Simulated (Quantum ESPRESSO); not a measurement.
# ZnO (P6_3mc): phonons against volume, part 4 of 9

Which modes of ZnO drive its thermal expansion?

Quantum ESPRESSO 7.5; DFT LDA, scalar-relativistic, plane waves, GBRV ultrasoft pseudopotentials.

So far. Step 3 (Relaxation): After the last step pw.x solved the final cell once more on a basis chosen for it, which moves the energy without moving the atoms. Step 4 (Ground state at this cell): On a basis chosen for the relaxed cell the pressure is 0.13 GPa, small enough for phonons.

## Step 5: Born charges and dielectric tensor

In a polar crystal the Born charges and ε∞ give the long-range dipole term that a finite supercell misses. They are those of this k-mesh and were not tested on a denser one; where the gap is small they converge slowly, and the LO modes with them.

ph.in reads:

```
phonons
 &inputph
    prefix='x',
    outdir='./tmp',
    fildyn='x.dyn',
    tr2_ph=1.0d-18,
    epsil=.true.,
 /
0.000000000 0.000000000 0.000000000
```

scf.in reads:

```
 &control
    calculation='scf',
    prefix='x',
    outdir='./tmp',
    pseudo_dir='./pseudo',
    tprnfor=.true.,
    tstress=.true.,
 /
 &system
    ibrav=0,
    nat=4,
    ntyp=2,
    ecutwfc=45.0,
    ecutrho=270.0,
    occupations='fixed',
    nbnd=28,
 /
 &electrons
    conv_thr=1.0d-12,
    mixing_beta=0.7,
    electron_maxstep=100,
 /
ATOMIC_SPECIES
 Zn     65.3800  Zn.upf
 O      15.9990  O.upf
CELL_PARAMETERS angstrom
     3.189476992    0.000000000    0.000000000
    -1.594738496    2.762168100    0.000000000
     0.000000000    0.000000000    5.156310289
ATOMIC_POSITIONS crystal
 Zn     0.333333333   0.666666667   0.500296510
 Zn     0.666666667   0.333333333   0.000296510
 O      0.666666667   0.333333333   0.378713490
 O      0.333333333   0.666666667   0.878713490
K_POINTS automatic
 10 10 6 0 0 0
```

Launch:

```bash
$ OMP_NUM_THREADS=1 mpirun -n 8 ph.x -nk 8 -in ph.in > ph.out
```

The program printed:

```text
[banner, memory and clock lines left out]
Program PHONON v.7.5

     ./tmp/x.save/

     IMPORTANT: XC functional enforced from input :
     Exchange-correlation= PZ
                           (   1   1   0   0   0   0   0)
     Any further DFT definition will be discarded
     Please, verify this is what you really want

     G-vector sticks info

     Check: negative core charge=   -0.000003
     Reading collected, re-writing distributed wavefunctions in ./tmp/

     Number and degeneracy of irreps per q-point
       N         xq(1)         xq(2)         xq(3)   N irreps
       1   0.000000000   0.000000000   0.000000000       8
        1   1   1   1   2   2   2   2

     Calculation of q =    0.0000000   0.0000000   0.0000000

     phonons

     bravais-lattice index     =            0
     lattice parameter (alat)  =       6.0272  a.u.
     unit-cell volume          =     306.5528 (a.u.)^3
     number of atoms/cell      =            4
     number of atomic types    =            2
     kinetic-energy cut-off    =      45.0000  Ry
     charge density cut-off    =     270.0000  Ry
     convergence threshold     =      1.0E-18
     beta                      =       0.7000
     number of iterations used =            4
     Exchange-correlation= PZ
                           (   1   1   0   0   0   0   0)

     celldm(1)=    6.02724  celldm(2)=    0.00000  celldm(3)=    0.00000
     celldm(4)=    0.00000  celldm(5)=    0.00000  celldm(6)=    0.00000

     crystal axes: (cart. coord. in units of alat)
               a(1) = (  1.0000  0.0000  0.0000 )
               a(2) = ( -0.5000  0.8660  0.0000 )
               a(3) = (  0.0000  0.0000  1.6167 )

     reciprocal axes: (cart. coord. in units 2 pi/alat)
               b(1) = (  1.0000  0.5774 -0.0000 )
               b(2) = (  0.0000  1.1547  0.0000 )
               b(3) = (  0.0000 -0.0000  0.6186 )

     Atoms inside the unit cell:

     Cartesian axes

     site n.  atom      mass           positions (alat units)
        1  Zn     65.3800   tau(    1) = (   -0.00000    0.57735    0.80881  )
        2  Zn     65.3800   tau(    2) = (    0.50000    0.28868    0.00048  )
        3  O      15.9990   tau(    3) = (    0.50000    0.28868    0.61225  )
        4  O      15.9990   tau(    4) = (   -0.00000    0.57735    1.42058  )

     Computing dynamical matrix for
                    q = (   0.0000000   0.0000000   0.0000000 )

     13 Sym.Ops. (with q -> -q+G )

     G cutoff =  248.4510  (  23031 G-vectors)     FFT grid: ( 32, 32, 54)
     G cutoff =  165.6340  (  12479 G-vectors)  smooth grid: ( 25, 25, 48)
     number of k points=    56
                       cart. coord. in units 2pi/alat
        k(    1) = (   0.0000000   0.0000000   0.0000000), wk =   0.0033333
        k(    2) = (   0.0000000   0.0000000   0.1030930), wk =   0.0066667
        k(    3) = (   0.0000000   0.0000000   0.2061860), wk =   0.0066667
        k(    4) = (   0.0000000   0.0000000  -0.3092790), wk =   0.0033333
        k(    5) = (   0.0000000   0.1154701   0.0000000), wk =   0.0200000
        k(    6) = (   0.0000000   0.1154701   0.1030930), wk =   0.0400000
        k(    7) = (   0.0000000   0.1154701   0.2061860), wk =   0.0400000
        k(    8) = (   0.0000000   0.1154701  -0.3092790), wk =   0.0200000
        k(    9) = (   0.0000000   0.2309401   0.0000000), wk =   0.0200000
        k(   10) = (   0.0000000   0.2309401   0.1030930), wk =   0.0400000
        k(   11) = (   0.0000000   0.2309401   0.2061860), wk =   0.0400000
        k(   12) = (   0.0000000   0.2309401  -0.3092790), wk =   0.0200000
        k(   13) = (   0.0000000   0.3464102   0.0000000), wk =   0.0200000
        k(   14) = (   0.0000000   0.3464102   0.1030930), wk =   0.0400000
        k(   15) = (   0.0000000   0.3464102   0.2061860), wk =   0.0400000
        k(   16) = (   0.0000000   0.3464102  -0.3092790), wk =   0.0200000
[...]
k(   49) = (   0.2000000   0.5773503   0.0000000), wk =   0.0200000
        k(   50) = (   0.2000000   0.5773503   0.1030930), wk =   0.0400000
        k(   51) = (   0.2000000   0.5773503   0.2061860), wk =   0.0400000
        k(   52) = (   0.2000000   0.5773503  -0.3092790), wk =   0.0200000
        k(   53) = (   0.3000000   0.5196152   0.0000000), wk =   0.0200000
        k(   54) = (   0.3000000   0.5196152   0.1030930), wk =   0.0400000
        k(   55) = (   0.3000000   0.5196152   0.2061860), wk =   0.0400000
        k(   56) = (   0.3000000   0.5196152  -0.3092790), wk =   0.0200000

     PseudoPot. # 1 for Zn read from file:
     ./pseudo/Zn.upf
     Pseudo is Ultrasoft, Zval = 20.0
     Using radial grid of  943 points,  6 beta functions with:
                l(1) =   0
                l(2) =   0
                l(3) =   1
                l(4) =   1
                l(5) =   2
                l(6) =   2
     Q(r) pseudized with  8 coefficients,  rinner =    1.100   1.100   1.100
                                                       1.100   1.100

     PseudoPot. # 2 for O  read from file:
     ./pseudo/O.upf
     Pseudo is Ultrasoft + core correction, Zval =  6.0
     Using radial grid of  737 points,  5 beta functions with:
                l(1) =   0
                l(2) =   0
                l(3) =   1
                l(4) =   1
                l(5) =   2
     Q(r) pseudized with  8 coefficients,  rinner =    0.900   0.900   0.900
                                                       0.900   0.900

     Mode symmetry, C_6v (6mm)  point group:

     Electric field:
     Dielectric constant
     Born effective charges as d Force / d E

     Atomic displacements:
     There are    8 irreducible representations

     Representation     1      1 modes -  To be done

     Representation     2      1 modes -  To be done

     Representation     3      1 modes -  To be done

     Representation     4      1 modes -  To be done

     Representation     5      2 modes -  To be done

     Representation     6      2 modes -  To be done

     Representation     7      2 modes -  To be done

     Representation     8      2 modes -  To be done

     Alpha used in Ewald sum =   2.5000

     Electric Fields Calculation

      thresh= 1.000E-02 alpha_mix =  0.700 |ddv_scf|^2 =  2.878E-08

      thresh= 1.696E-05 alpha_mix =  0.700 |ddv_scf|^2 =  5.862E-10

      thresh= 2.421E-06 alpha_mix =  0.700 |ddv_scf|^2 =  3.326E-10

      thresh= 1.824E-06 alpha_mix =  0.700 |ddv_scf|^2 =  1.413E-11

      thresh= 3.760E-07 alpha_mix =  0.700 |ddv_scf|^2 =  3.353E-12

      thresh= 1.831E-07 alpha_mix =  0.700 |ddv_scf|^2 =  8.003E-14

      thresh= 2.829E-08 alpha_mix =  0.700 |ddv_scf|^2 =  5.028E-16

[...]
Ey  (        0.00000       -2.09695       -0.00000 )
      Ez  (        0.00000       -0.00000       -2.14879 )
           atom    4  O     Mean Z*:       -2.11423
      Ex  (       -2.09695        0.00000       -0.00000 )
      Ey  (        0.00000       -2.09695       -0.00000 )
      Ez  (       -0.00000        0.00000       -2.14879 )

          Effective charges Sum: Mean:       -0.01606
             -0.01691        0.00000       -0.00000
              0.00000       -0.01691        0.00000
             -0.00000       -0.00000       -0.01435

          Effective charges (d Force / dE) in cartesian axis with asr applied:
           atom    1  Zn    Mean Z*:        2.11022
      E*x (        2.09273        0.00000       -0.00000 )
      E*y (        0.00000        2.09273        0.00000 )
      E*z (        0.00000       -0.00000        2.14520 )
           atom    2  Zn    Mean Z*:        2.11022
      E*x (        2.09273       -0.00000        0.00000 )
      E*y (       -0.00000        2.09273       -0.00000 )
      E*z (        0.00000       -0.00000        2.14520 )
           atom    3  O     Mean Z*:       -2.11022
      E*x (       -2.09273       -0.00000        0.00000 )
      E*y (       -0.00000       -2.09273        0.00000 )
      E*z (        0.00000       -0.00000       -2.14520 )
           atom    4  O     Mean Z*:       -2.11022
      E*x (       -2.09273       -0.00000       -0.00000 )
      E*y (        0.00000       -2.09273       -0.00000 )
      E*z (       -0.00000        0.00000       -2.14520 )

     Representation #   1 mode #   1

     Self-consistent Calculation

      thresh= 1.000E-02 alpha_mix =  0.700 |ddv_scf|^2 =  4.064E-06

      thresh= 2.016E-04 alpha_mix =  0.700 |ddv_scf|^2 =  2.686E-08

      thresh= 1.639E-05 alpha_mix =  0.700 |ddv_scf|^2 =  1.011E-10

      thresh= 1.006E-06 alpha_mix =  0.700 |ddv_scf|^2 =  8.226E-11

      thresh= 9.070E-07 alpha_mix =  0.700 |ddv_scf|^2 =  1.609E-12

      thresh= 1.269E-07 alpha_mix =  0.700 |ddv_scf|^2 =  3.177E-13

      thresh= 5.637E-08 alpha_mix =  0.700 |ddv_scf|^2 =  2.356E-15

[...]
End of self-consistent calculation

     Convergence has been achieved

     Representation #   2 mode #   2

     Self-consistent Calculation

[...]
End of self-consistent calculation

     Convergence has been achieved

     Representation #   3 mode #   3

     Self-consistent Calculation

[...]
End of self-consistent calculation

     Convergence has been achieved

     Representation #   4 mode #   4

     Self-consistent Calculation

[...]
End of self-consistent calculation

     Convergence has been achieved

     Representation #   5 modes #   5   6

     Self-consistent Calculation

[...]
End of self-consistent calculation

     Convergence has been achieved

     Representation #   6 modes #   7   8

     Self-consistent Calculation

[...]
End of self-consistent calculation

     Convergence has been achieved

     Representation #   7 modes #   9  10

     Self-consistent Calculation

[...]
thresh= 9.167E-10 alpha_mix =  0.700 |ddv_scf|^2 =  8.317E-19

     End of self-consistent calculation

     Convergence has been achieved

     Representation #   8 modes #  11  12

     Self-consistent Calculation

      thresh= 1.000E-02 alpha_mix =  0.700 |ddv_scf|^2 =  1.197E-06

      thresh= 1.094E-04 alpha_mix =  0.700 |ddv_scf|^2 =  1.398E-08

      thresh= 1.182E-05 alpha_mix =  0.700 |ddv_scf|^2 =  9.235E-12

      thresh= 3.039E-07 alpha_mix =  0.700 |ddv_scf|^2 =  4.131E-13

      thresh= 6.427E-08 alpha_mix =  0.700 |ddv_scf|^2 =  1.705E-15

      thresh= 4.129E-09 alpha_mix =  0.700 |ddv_scf|^2 =  8.734E-18

      thresh= 2.955E-10 alpha_mix =  0.700 |ddv_scf|^2 =  3.366E-19

     End of self-consistent calculation

     Convergence has been achieved

     Number of q in the star =    1
     List of q in the star:
          1   0.000000000   0.000000000   0.000000000

          Dielectric constant in cartesian axis

          (       5.285006592      -0.000000000       0.000000000 )
          (      -0.000000000       5.285006591       0.000000000 )
          (       0.000000000      -0.000000000       5.234943680 )

          Effective charges (d Force / dE) in cartesian axis without acoustic sum rule applied (asr)

           atom    1  Zn    Mean Z*:        2.10620
      Ex  (        2.08850        0.00000       -0.00000 )
      Ey  (        0.00000        2.08850        0.00000 )
      Ez  (        0.00000        0.00000        2.14162 )
           atom    2  Zn    Mean Z*:        2.10620
      Ex  (        2.08850        0.00000        0.00000 )
      Ey  (        0.00000        2.08850       -0.00000 )
      Ez  (        0.00000        0.00000        2.14162 )
           atom    3  O     Mean Z*:       -2.11423
      Ex  (       -2.09695        0.00000        0.00000 )
      Ey  (        0.00000       -2.09695       -0.00000 )
      Ez  (        0.00000       -0.00000       -2.14879 )
           atom    4  O     Mean Z*:       -2.11423
      Ex  (       -2.09695        0.00000       -0.00000 )
      Ey  (        0.00000       -2.09695       -0.00000 )
      Ez  (       -0.00000        0.00000       -2.14879 )

          Effective charges Sum: Mean:       -0.01606
             -0.01691        0.00000       -0.00000
              0.00000       -0.01691        0.00000
             -0.00000       -0.00000       -0.01435

          Effective charges (d Force / dE) in cartesian axis with asr applied:
           atom    1  Zn    Mean Z*:        2.11022
      E*x (        2.09273        0.00000       -0.00000 )
      E*y (        0.00000        2.09273        0.00000 )
      E*z (        0.00000       -0.00000        2.14520 )
           atom    2  Zn    Mean Z*:        2.11022
      E*x (        2.09273       -0.00000        0.00000 )
      E*y (       -0.00000        2.09273       -0.00000 )
      E*z (        0.00000       -0.00000        2.14520 )
           atom    3  O     Mean Z*:       -2.11022
      E*x (       -2.09273       -0.00000        0.00000 )
      E*y (       -0.00000       -2.09273        0.00000 )
      E*z (        0.00000       -0.00000       -2.14520 )
           atom    4  O     Mean Z*:       -2.11022
      E*x (       -2.09273       -0.00000       -0.00000 )
      E*y (        0.00000       -2.09273       -0.00000 )
      E*z (       -0.00000        0.00000       -2.14520 )

     Diagonalizing the dynamical matrix

     q = (    0.000000000   0.000000000   0.000000000 )

 **************************************************************************
     freq (    1) =      -0.287292 [THz] =      -9.583040 [cm-1]
     freq (    2) =      -0.287292 [THz] =      -9.583040 [cm-1]
     freq (    3) =      -0.210465 [THz] =      -7.020345 [cm-1]
     freq (    4) =       2.641127 [THz] =      88.098514 [cm-1]
     freq (    5) =       2.641127 [THz] =      88.098514 [cm-1]
     freq (    6) =       7.859152 [THz] =     262.153087 [cm-1]
     freq (    7) =      11.886655 [THz] =     396.496142 [cm-1]
     freq (    8) =      12.438775 [THz] =     414.912882 [cm-1]
     freq (    9) =      12.438775 [THz] =     414.912882 [cm-1]
     freq (   10) =      13.431591 [THz] =     448.029658 [cm-1]
     freq (   11) =      13.431591 [THz] =     448.029658 [cm-1]
     freq (   12) =      16.739623 [THz] =     558.373736 [cm-1]
 **************************************************************************

     Mode symmetry, C_6v (6mm)  point group:

     freq (   1-   2) =         -9.6  [cm-1]   --> E_1             I+R
     freq (   3-   3) =         -7.0  [cm-1]   --> A_1             I+R
     freq (   4-   5) =         88.1  [cm-1]   --> E_2             R
     freq (   6-   6) =        262.2  [cm-1]   --> B_1
     freq (   7-   7) =        396.5  [cm-1]   --> A_1             I+R
     freq (   8-   9) =        414.9  [cm-1]   --> E_1             I+R
     freq (  10-  11) =        448.0  [cm-1]   --> E_2             R
     freq (  12-  12) =        558.4  [cm-1]   --> B_1
```

Run time: 5.3 min. Hardware: 8 MPI ranks of Arm Neoverse V2, shared host.

ε∞:

```
5.29 0.00 0.00
0.00 5.29 0.00
0.00 0.00 5.23
```

Born charge (rows field, columns displacement), before the sum rule (e), principal values of the symmetric part by kind of site:

```
atom  atoms with these values    low  middle   high   mean
 Zn1                        2   2.09    2.09   2.14   2.11
  O3                        2  -2.15   -2.10  -2.10  -2.11
```

In full for O3:

```
-2.10  0.00  0.00
 0.00 -2.10  0.00
 0.00  0.00 -2.15
```

The Born charges sum to zero within 0.017 e; the rest is removed before use. Acoustic frequencies in this log differ from zero by the error of the sum rule, which ph.x does not impose.

[end of part 4 of 9]

[Logs are printed without paths, hosts, clocks, repeated set-up lines and the standing remarks that a program may print on its own settings, such as how far it seeks lower states.]

[Hosts, paths, dates, database ids (printed as entryN), source tags and the programs' standing remarks are cut or masked in the printed files.]

[A step with changed settings may run another functional than the one named; its input shows which.]

[Of the runs on displaced cells, only some may be shown.]
